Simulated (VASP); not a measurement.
# BaO (P6_3/mmc) in VASP: a series of runs

The runs below take BaO through single point, with PBE, r2SCAN.

All numbers are computed with VASP 6.6.1; they aren't measurements. Logs are shortened: lines on timing, memory, paths and dates and some standing lists are left out, and cuts for length are marked.

### 1 The cell of the first run

Symmetry: P6_3/mmc, No. 194, hexagonal system. Conventional cell: a = 4.650 Å, b = 4.650 Å, c = 5.579 Å, α = 90.00°, β = 90.00°, γ = 120.00°. Ba (site symmetry -6m2) has 5 O at 2.68 to 2.79 Å as nearest neighbours. Around O (site symmetry -6m2) lie 5 Ba at 2.68 to 2.79 Å.

The cell was built by a generator and needn't be a form met in nature.

### 2 Single point, PBE (biaxial_xy strain +2.5%)

INCAR

```
PREC = Accurate
ENCUT = 520
EDIFF = 1E-7
ISMEAR = -1
SIGMA = 0.02
LREAL = False
LASPH = True
NELM = 100
ALGO = Normal
ISIF = 2
LWAVE = False
LCHARG = True
GGA = PE
LELF = True
LVHAR = True
NBANDS = 24
```

KPOINTS

```
Automatic mesh
0
Gamma
  6 6 6
```

POSCAR

```
BaO
1.0
    4.6495099951      0.0000000000      0.0000000000
   -2.3247549976      4.0265937709      0.0000000000
    0.0000000000      0.0000000000      5.5792976918
Ba O
2 2
Direct
    0.3333333333      0.6666666667      0.2500000000
    0.6666666667      0.3333333333      0.7500000000
    0.6666666667      0.3333333333      0.2500000000
    0.3333333333      0.6666666667      0.7500000000
```

Potentials or basis: VASP PAW PBE potentials, release 64 (Ba_sv, O).

Run with:

```sh
> cat potpaw_PBE.64/Ba_sv/POTCAR potpaw_PBE.64/O/POTCAR > POTCAR
> mpirun -np 1 vasp_std > vasp.out
```

OUTCAR:

```text
PREC = Accurate
   ENCUT = 520
   EDIFF = 1E-7
   ISMEAR = -1
   LREAL = False
   LASPH = True
   NELM = 100
   ISIF = 2
   GGA = PE

 ion  position               nearest neighbor table
   1  0.333  0.667  0.250-   3 2.68   3 2.68   3 2.68   4 2.79   4 2.79   2 3.87   2 3.87   2 3.87
                             2 3.87   2 3.87   2 3.87
   2  0.667  0.333  0.750-   4 2.68   4 2.68   4 2.68   3 2.79   3 2.79   1 3.87   1 3.87   1 3.87
                             1 3.87   1 3.87   1 3.87
   3  0.667  0.333  0.250-   1 2.68   1 2.68   1 2.68   2 2.79   2 2.79
   4  0.333  0.667  0.750-   2 2.68   2 2.68   2 2.68   1 2.79   1 2.79

  LATTYP: Found a hexagonal cell.
 ALAT       =     4.6495099951
 C/A-ratio  =     1.1999754163

  Lattice vectors:

 A1 = (   4.6495099951,   0.0000000000,   0.0000000000)
 A2 = (  -2.3247549976,   4.0265937709,   0.0000000000)
 A3 = (   0.0000000000,   0.0000000000,   5.5792976918)

Analysis of symmetry for initial positions (statically):
=====================================================================
 Subroutine PRICEL returns:
 Original cell was already a primitive cell.

 Routine SETGRP: Setting up the symmetry group for a
 hexagonal supercell.

 Subroutine GETGRP returns: Found 24 space group operations
 (whereof 12 operations were pure point group operations)
 out of a pool of 24 trial point group operations.

The static configuration has the point symmetry D_3d.
 The point group associated with its full space group is D_6h.

Analysis of symmetry for dynamics (positions and initial velocities):
=====================================================================
 Subroutine PRICEL returns:
 Original cell was already a primitive cell.

 Routine SETGRP: Setting up the symmetry group for a
 hexagonal supercell.

 Subroutine GETGRP returns: Found 24 space group operations
 (whereof 12 operations were pure point group operations)
 out of a pool of 24 trial point group operations.

The dynamic configuration has the point symmetry D_3d.
 The point group associated with its full space group is D_6h.

 Subroutine INISYM returns: Found 24 space group operations
 (whereof 12 operations are pure point group operations),
 and found     1 'primitive' translations

----------------------------------------------------------------------------------------

                                     Primitive cell

  volume of cell :     104.4539

  direct lattice vectors                    reciprocal lattice vectors
     4.649509995  0.000000000  0.000000000     0.215076428  0.124174433  0.000000000
    -2.324754998  4.026593771  0.000000000     0.000000000  0.248348867  0.000000000
     0.000000000  0.000000000  5.579297692     0.000000000  0.000000000  0.179234028

  length of vectors
     4.649509995  4.649509995  5.579297692     0.248348867  0.248348867  0.179234028

  position of ions in fractional coordinates (direct lattice)
     0.333333333  0.666666667  0.250000000
     0.666666667  0.333333333  0.750000000
     0.666666667  0.333333333  0.250000000
     0.333333333  0.666666667  0.750000000

  ion indices of the primitive-cell ions
   primitive index   ion index
                 1           1
                 2           2
                 3           3
                 4           4

----------------------------------------------------------------------------------------

 KPOINTS: Automatic mesh

Automatic generation of k-mesh.
 Grid dimensions read from file:
 generate k-points for:    6    6    6

 Generating k-lattice:

  Cartesian coordinates                     Fractional coordinates (reciprocal lattice)
     0.035846071  0.020695739  0.000000000     0.166666667  0.000000000  0.000000000
     0.000000000  0.041391478  0.000000000     0.000000000  0.166666667  0.000000000
     0.000000000  0.000000000  0.029872338     0.000000000  0.000000000  0.166666667

  Length of vectors
     0.041391478  0.041391478  0.029872338

  Shift w.r.t. Gamma in fractional coordinates (k-lattice)
     0.000000000  0.000000000  0.000000000

 Subroutine IBZKPT returns following result:
 ===========================================

 Found     28 irreducible k-points:

 Following reciprocal coordinates:
            Coordinates               Weight
  0.000000  0.000000  0.000000      1.000000
  0.166667 -0.000000  0.000000      6.000000
  0.333333  0.000000  0.000000      6.000000
  0.500000 -0.000000  0.000000      3.000000
  0.166667  0.166667  0.000000      6.000000
  0.333333  0.166667  0.000000     12.000000
[... 16 lines left out ...]
  0.166667 -0.000000  0.500000      6.000000
  0.333333  0.000000  0.500000      6.000000
 [... further k-points ...]
   k-points           NKPTS =     28   k-points in BZ     NKDIM =     28   number of bands    NBANDS=     24
   number of dos      NEDOS =    301   number of ions     NIONS =      4
   total plane-waves  NPLWV =  54432
   dimension x,y,z NGX =    36 NGY =   36 NGZ =   42
   dimension x,y,z NGXF=    72 NGYF=   72 NGZF=   84
   ions per type =               2   2
   NGX,Y,Z   is equivalent  to a cutoff of  12.87, 12.87, 12.51 a.u.
   NGXF,Y,Z  is equivalent  to a cutoff of  25.74, 25.74, 25.03 a.u.
 SYSTEM =  unknown system
   PREC   = accura    normal or accurate (medium, high low for compatibility)
   ISTART =      0    job   : 0-new  1-cont  2-samecut
   ICHARG =      2    charge: 1-file 2-atom 10-const
   ISPIN  =      1    spin polarized calculation?
   LNONCOLLINEAR =      F non collinear calculations
   LSORBIT =      F    spin-orbit coupling
   LASPH  =      T    aspherical Exc in radial PAW
   ENCUT  =  520.0 eV  38.22 Ry    6.18 a.u.   8.65  8.65 10.37*2*pi/ulx,y,z
   NELM   =    100;   NELMIN=  2; NELMDL= -5     # of ELM steps
   EDIFF  = 0.1E-06   stopping-criterion for ELM
   LREAL  =      F    real-space projection
   EDIFFG = 0.1E-05   stopping-criterion for IOM
   NSW    =      0    number of steps for IOM
   IBRION =     -1    ionic relax: 0-MD 1-quasi-New 2-CG
   NFREE  =      0    steps in history (QN), initial steepest desc. (CG)
   ISIF   =      2    stress and relaxation
   ISYM   =      2    0-nonsym 1-usesym 2-fastsym
   POTIM  = 0.5000    time-step for ionic-motion
   TEBEG  =    0.0;   TEEND  =   0.0 temperature during run
   PSTRESS=    0.0 pullay stress
   NELECT =      32.0000    total number of electrons
   NUPDOWN=      -1.0000    fix difference up-down
   EMIN   =  10.00;   EMAX   =-10.00  energy-range for DOS
   EFERMI =   0.00;   METHOD = LEGACY
   ISMEAR =    -1;   SIGMA  =   0.02  broadening in eV -4-tet -1-fermi 0-gaus
   EFERMI_NEDOS =   21; number of points for ismear=-14 and -15
   IALGO  =     38    algorithm
   IMIX   =      4    mixing-type and parameters
     AMIX     =   0.40;   BMIX     =  1.00
     AMIX_MAG =   1.60;   BMIX_MAG =  1.00
  volume/ion in A,a.u.               =      26.11       176.22
  Fermi-wavevector in a.u.,A,eV,Ry     =   1.103613  2.085525 16.571362  1.217961
  Thomas-Fermi vector in A             =   2.240073
   LORBIT       =      0    0 simple, 1 ext, 2 COOP (PROOUT), +10 PAW based schemes
   GGA     = PE    functional components
   LHFCALC =     F    Hartree Fock is set to
   AEXX    =    0.0000 exact exchange contribution
   IVDW    =     0    specifies the selected vdW correction
   LEPSILON=     F    determine dielectric tensor
   LRPA    =     F    only Hartree local field effects (RPA)
 non-spin polarized calculation
  energy-cutoff  :      520.00
  volume of cell :      104.45
 maximum number of plane-waves:      2855
 NGX is ok and might be reduce to    36
   NGX = 17   NGY = 17   NGZ = 21

 number of electron      31.9999988 magnetization

 Free energy of the ion-electron system (eV)
  ---------------------------------------------------
  ext. energy  EPLUGINS =         0.00000000
  ---------------------------------------------------
  free energy    TOTEN  =       -23.56969154 eV

  energy without entropy =      -23.56969154  energy(sigma->0) =      -23.56969154

 E-fermi :   1.3291     XC(G=0):  -8.4492

 val. band max:        0.9098740090   @ k =   0.0000   0.0000   0.0000
 cond. band min:       3.0652959803   @ k =   0.0000   0.0000   0.0000
 fundamental gap:      2.1554219713
 Fermi energy:         1.3290766241

 k-point     1 :       0.0000    0.0000    0.0000
  band No.  band energies     occupation
      1     -25.0202      2.00000
      2     -24.7463      2.00000
      3     -14.2207      2.00000
      4     -14.0677      2.00000
      5     -10.8744      2.00000
      6     -10.3072      2.00000
[... 16 lines left out ...]
     23       7.8862      0.00000
     24       8.0206      0.00000

 k-point     2 :       0.1667   -0.0000    0.0000
  band No.  band energies     occupation
      1     -24.9962      2.00000
      2     -24.7541      2.00000
      3     -14.3098      2.00000
      4     -14.1692      2.00000
      5     -10.8009      2.00000
      6     -10.3623      2.00000
[... 16 lines left out ...]
     23       7.8159      0.00000
     24       7.8963      0.00000

 k-point     3 :       0.3333    0.0000    0.0000
  band No.  band energies     occupation
      1     -24.9385      2.00000
      2     -24.7794      2.00000
      3     -14.4671      2.00000
      4     -14.3664      2.00000
      5     -10.6103      2.00000
      6     -10.4600      2.00000
[... 16 lines left out ...]
     23       7.6617      0.00000
     24       7.7514      0.00000
[... 514 lines left out ...]
 k-point    23 :       0.1667   -0.0000    0.5000
  band No.  band energies     occupation
      1     -24.8732      2.00000
      2     -24.8732      2.00000
      3     -14.4234      2.00000
      4     -14.4234      2.00000
      5     -10.1228      2.00000
      6     -10.1228      2.00000
[... 16 lines left out ...]
     23       8.4994      0.00000
     24       8.4994      0.00000

 k-point    24 :       0.3333    0.0000    0.5000
  band No.  band energies     occupation
      1     -24.8553      2.00000
      2     -24.8553      2.00000
      3     -14.6003      2.00000
      4     -14.6003      2.00000
      5     -10.1774      2.00000
      6     -10.1774      2.00000
[... 16 lines left out ...]
     23       7.8348      0.00000
     24       7.8348      0.00000

 [... further k-points ...]

------------------------ aborting loop because EDIFF is reached ----------------------------------------

  FORCE on cell =-STRESS in cart. coord.  units (eV):
  Direction    XX          YY          ZZ          XY          YZ          ZX
  --------------------------------------------------------------------------------------
  -------------------------------------------------------------------------------------
  Total       -0.6938661     -0.6938661      0.2921958      0.0000000      0.0000000      0.0000000
  in kB      -10.6429423    -10.6429423      4.4818779      0.0000000      0.0000000      0.0000000
  external PRESSURE =      -5.6013355 kB  Pullay stress =       0.0000000 kB

 VOLUME and BASIS-vectors are now :
 -----------------------------------------------------------------------------
  energy-cutoff  :      520.00
  volume of cell :      104.45
      direct lattice vectors                 reciprocal lattice vectors
     4.649509995  0.000000000  0.000000000     0.215076428  0.124174433  0.000000000
    -2.324754998  4.026593771  0.000000000     0.000000000  0.248348867  0.000000000
     0.000000000  0.000000000  5.579297692     0.000000000  0.000000000  0.179234028

 POSITION                                       TOTAL-FORCE (eV/Angst)
 -----------------------------------------------------------------------------------
     -0.00000      2.68440      1.39482        -0.000000      0.000000     -0.000000
      2.32475      1.34220      4.18447         0.000000     -0.000000     -0.000000
      2.32475      1.34220      1.39482         0.000000     -0.000000      0.000000
     -0.00000      2.68440      4.18447        -0.000000      0.000000      0.000000
 -----------------------------------------------------------------------------------
    total drift:                               -0.000000      0.000000     -0.000000

  FREE ENERGIE OF THE ION-ELECTRON SYSTEM (eV)
  ---------------------------------------------------
  free  energy   TOTEN  =       -23.5696915377 eV

  energy  without entropy=      -23.5696915377  energy(sigma->0) =      -23.56969154
```

Wall time 39 s (1 thread of Intel Xeon 6975P-C (Granite Rapids), shared host); peak memory 0.24 GiB.

Results:

```yaml
Free_energy: -23.5697 eV
Pressure: -0.6 GPa
Band_gap_on_the_k_mesh: 2.16 eV, direct
```

Levels at points of the mesh, in eV from the valence-band top:
```tsv
k point	band 12	band 13	band 14	band 15	band 16	band 17	band 18	band 19	band 20	band 21
(0.00, 0.00, 0.00)	-1.30	-0.97	-0.97	-0.30	0.00	2.16	4.57	4.57	5.44	6.62
(0.50, 0.00, 0.00)	-0.95	-0.52	-0.40	-0.32	-0.24	3.33	3.54	3.63	5.64	6.55
(0.00, 0.00, 0.50)	-1.27	-1.27	-1.27	-1.25	-1.25	3.54	3.54	6.06	6.06	6.06
(0.50, 0.00, 0.50)	-1.54	-1.05	-1.05	-0.52	-0.52	3.83	3.83	5.85	5.85	6.43
```

Caveat: spin-orbit coupling is left out, which moves the levels of the heavy elements.

### 3 Single point, r2SCAN (biaxial_xy strain +2.5%)

POSCAR is that of step 2.

INCAR.step1

```
SYSTEM = BaO
PREC     = Accurate       ! precision mode
ENCUT    = 520            ! plane-wave cutoff, eV
ISMEAR   = 0              ! smearing method
SIGMA    = 0.01           ! smearing width, eV
LREAL    = .FALSE.        ! projectors in reciprocal space
LASPH    = .TRUE.         ! aspherical terms in the spheres
NELM     = 100            ! most SCF steps
NBANDS   = 24             ! bands
GGA      = PE             ! functional
ALGO     = Normal         ! electronic algorithm
EDIFF    = 1E-4           ! SCF threshold, eV
LWAVE    = .TRUE.         ! write WAVECAR
LCHARG   = .FALSE.        ! write CHGCAR
```

INCAR.step2

```
SYSTEM = BaO
PREC     = Accurate       ! precision mode
ENCUT    = 520            ! plane-wave cutoff, eV
EDIFF    = 1E-6           ! SCF threshold, eV
ISMEAR   = 0              ! smearing method
SIGMA    = 0.01           ! smearing width, eV
LREAL    = .FALSE.        ! projectors in reciprocal space
LASPH    = .TRUE.         ! aspherical terms in the spheres
NELM     = 100            ! most SCF steps
ALGO     = Normal         ! electronic algorithm
ISIF     = 2              ! what is computed and relaxed
LWAVE    = .FALSE.        ! write WAVECAR
LCHARG   = .FALSE.        ! write CHGCAR
METAGGA  = R2SCAN         ! meta-GGA
LMIXTAU  = .TRUE.       
NBANDS   = 24             ! bands
ISTART   = 1
```

KPOINTS

```
Automatic mesh
0
G
  6 6 6
  0 0 0
```

Potentials or basis: VASP PAW PBE potentials, release 64 (Ba_sv, O).

Run with:

```sh
> cat potpaw_PBE.64/Ba_sv/POTCAR potpaw_PBE.64/O/POTCAR > POTCAR
> cp INCAR.step1 INCAR
> mpirun -np 1 vasp_std > vasp.out
> cp INCAR.step2 INCAR
> mpirun -np 1 vasp_std > vasp.out
```

Wall time 2 min (1 thread of Intel Xeon 6975P-C (Granite Rapids), shared host); peak memory 0.27 GiB.

The run converged. Its results:

- Free energy: -75.4647 eV
- Pressure: -1.4 GPa
- Band gap on the k mesh: 2.40 eV, direct

Stress tensor (GPa, compression positive):
```
-1.82  0.00  0.00
 0.00 -1.82  0.00
 0.00  0.00 -0.54
```

Levels at points of the mesh, in eV from the valence-band top:
```csv
k point,band 13,band 14,band 15,band 16,band 17,band 18,band 19,band 20
"(0.00, 0.00, 0.00)",-0.98,-0.98,-0.33,0.00,2.40,5.05,5.05,5.90
"(0.50, 0.00, 0.00)",-0.53,-0.41,-0.32,-0.24,3.54,3.84,4.06,6.18
"(0.00, 0.00, 0.50)",-1.28,-1.28,-1.26,-1.26,3.79,3.79,6.55,6.55
"(0.50, 0.00, 0.50)",-1.06,-1.06,-0.53,-0.53,4.06,4.06,6.33,6.33
```

Caveat: the PAW data sets were made with another functional, which shifts forces and pressure a little; spin-orbit coupling is left out, which moves the levels of the heavy elements. A k mesh can miss the band edges.
